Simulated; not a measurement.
Input

```yaml
crystal:
  lattice:
    - [-2.3823006826, 1.9511905878, 1.7421118099]
    - [1.9511905878, -2.3823006826, 1.7421118099]
    - [4.2690779756, 4.2690779756, -2.5316907382]
  atoms:
    - { symbol: Lu, position: [0.9583898942, 0.0416101058, 1.0] }
    - { symbol: Lu, position: [0.7916101058, 0.2083898942, 0.5] }
hamiltonian:
  xc: blyp
  pseudopotentials:
    kind: paw
    paw:
      Lu: "pseudopotentials/Lu.paw"
basis:
  ecutwfc: 420
  fft_grid_basis: typed
kpoints:
  mp_grid: { grid: [13, 13, 7], shift: [0, 0, 0] }
magnetization:
  spin_polarized: false
scf:
  occupations: { method: fermi_dirac, width: 0.1 }
  lower_state_search: "off"
output:
  stress: true
```

Output

```
band count auto-derived: 31 (N_el = 50.0; filled up to band 25; 30 by the electrons, moments and atoms)
Engine: dft, aarch64-unknown-linux-gnu
Pseudopotentials: kind: paw
Pseudopotential: Lu, paw, valence charge 25, recommended cutoff 420 eV (normal) 
Functional definition: BLYP
  parameter beta = 0.0042
  parameter a = 0.04918
  parameter b = 0.132
  parameter c = 0.2533
  parameter d = 0.349
  exchange = b88_x(beta = beta)
  correlation = lyp_c(a = a, b = b, c = c, d = d)
Crystal: 2 atoms, lattice volume = 59.728 Å³
Basis set: ecut = 420 eV, 1141 PW (Γ), exchange–correlation on 48×48×90 points (8 copies of the dense FFT grid, shifted against one another)
Bands: 31, of which v1, the nominal top of the filled ones, is band 25 counted from 1 (24 counted from 0)
Symmetry: 4 space group operations
Space group: C2/c (ITA 15), of the structure as read, at distance tolerance 3.9e-5 Å
k-points: 322 of 1183
Non-local potential: Lu, projectors of the file, l = 0: 3, l = 1: 2, l = 2: 2, l = 3: 3
PAW form: soft (Blöchl's): semilocal exchange-correlation on the pseudo side does not see the compensation charge
PAW frozen core: Lu, regenerated for the run's functional, and the local potential with it (the file was generated under x = pbe(κ = 0.804, μ = 0.2195149727645171), c = pbe(β = 0.06672455060314922))
PAW one-centre angular grid: Lu, 590 points (default); XC on 64 Gauss nodes
Initial density: superposition of atomic densities (neutral atoms: chi_scale 0, normalization atom), corrected by the library's trained network
Initial wavefunctions: pseudopotential atomic-orbital guess
Functional: x = b88, c = lyp
SCF iter   1: F=—  HF=-29511.861344 eV  |F-HF|=—  |Δ(HF+E_count)|=         —  Δρ=4.97e-3  dr2=9.30e-3  ethr=1.77e-3  ⟨swp⟩=5.2  Hψ=42839  notcnv=0
SCF iter   2: F=—  HF=-29511.851488 eV  |F-HF|=—  |Δ(HF+E_count)|=   9.86e-3  Δρ=2.92e-3  dr2=4.11e-3  ethr=1.86e-5  ⟨swp⟩=2.8  Hψ=22604  notcnv=0
SCF iter   3: F=—  HF=-29511.855323 eV  |F-HF|=—  |Δ(HF+E_count)|=   3.84e-3  Δρ=2.36e-3  dr2=3.14e-3  ethr=8.21e-6  ⟨swp⟩=3.1  Hψ=22114  notcnv=0  recentre
SCF iter   4: F=—  HF=-29511.851590 eV  |F-HF|=—  |Δ(HF+E_count)|=   3.73e-3  Δρ=1.04e-3  dr2=9.52e-4  ethr=6.29e-6  ⟨swp⟩=2.6  Hψ=23311  notcnv=0
SCF iter   5: F=—  HF=-29511.851523 eV  |F-HF|=—  |Δ(HF+E_count)|=   6.68e-5  Δρ=2.41e-4  dr2=2.68e-5  ethr=1.90e-6  ⟨swp⟩=2.3  Hψ=19786  notcnv=0
SCF iter   6: F=—  HF=-29511.851509 eV  |F-HF|=—  |Δ(HF+E_count)|=   1.40e-5  Δρ=5.82e-5  dr2=2.75e-6  ethr=5.36e-8  ⟨swp⟩=3.4  Hψ=24376  notcnv=0
SCF iter   7: F=—  HF=-29511.851509 eV  |F-HF|=—  |Δ(HF+E_count)|=   1.53e-7  Δρ=4.50e-5  dr2=1.03e-6  ethr=5.50e-9  ⟨swp⟩=2.2  Hψ=16425  notcnv=0
SCF iter   8: F=—  HF=-29511.851507 eV  |F-HF|=—  |Δ(HF+E_count)|=   2.16e-6  Δρ=1.22e-5  dr2=6.11e-8  ethr=2.00e-10  ⟨swp⟩=5.8  Hψ=69398  notcnv=0
SCF iter   9: F=-29511.851506 eV  HF=-29511.851506 eV  |F-HF|=1.58e-9  |Δ(HF+E_count)|=   3.00e-7  Δρ=1.35e-6  dr2=1.32e-9  ethr=1.22e-10  ⟨swp⟩=6.9  Hψ=53787  notcnv=0
SCF 1 converged in 9 iterations: F = -29511.851506 eV  dr2 = 1.32e-9
SCF converged after 9 iterations
Free energy (F): -29511.851506 eV
Harris-Foulkes:  -29511.851506 eV  (|F-HF|=1.58e-9)
Internal energy: -29511.741415 eV  (E = F + TS)
E sigma→0 (E₀):  -29511.796460 eV
Entropy (-TS):   -0.110092 eV (-55.046 meV/atom)
Fermi energy:    13.802894 eV
--- Per-component energies (eV) ---
  E_band       = -10.060500
  E_kinetic    = 835.219145
  E_local      = -13574.135538  (includes V_loc(G=0)·N_el)
  E_nonlocal   = 1145.652070
  E_hartree    = 5689.138056
  E_xc         = -429.441956
  E_vxc        = -506.899837  (∫ρ·V_xc dr)
  E_paw        = -14802.959595  (= ΣΔE_a)
  E_vpaw       = 711.823862  (= ΣTr[D̂ρ^β])
  E_aug_tail   = 0.000065  (compensation charges beyond the density's cutoff)
  E_ewald      = -8375.283678
  E_core_change = 0.070015  (= ΣΔE_core)
  E_smearing   = -0.110092  (= −TS)
  E_closure    = -0.000000  (closes the sum)
  Σ components = -29511.851506   (vs F -29511.851506, Δ=0.00e0)
--- Stress (GPa, compression-positive) ---
       -0.000157       0.004639      -0.009883
        0.004639      -0.000157      -0.009883
       -0.009883      -0.009883       0.004500
  P = ⅓ Tr σ = 0.0014 GPa (0.014 kbar)
```

Time and hardware: the BLYP equation of state behind this (2 atoms in its input) took 19 s of wall time on 2 threads (processor not recorded). The program was a development build.
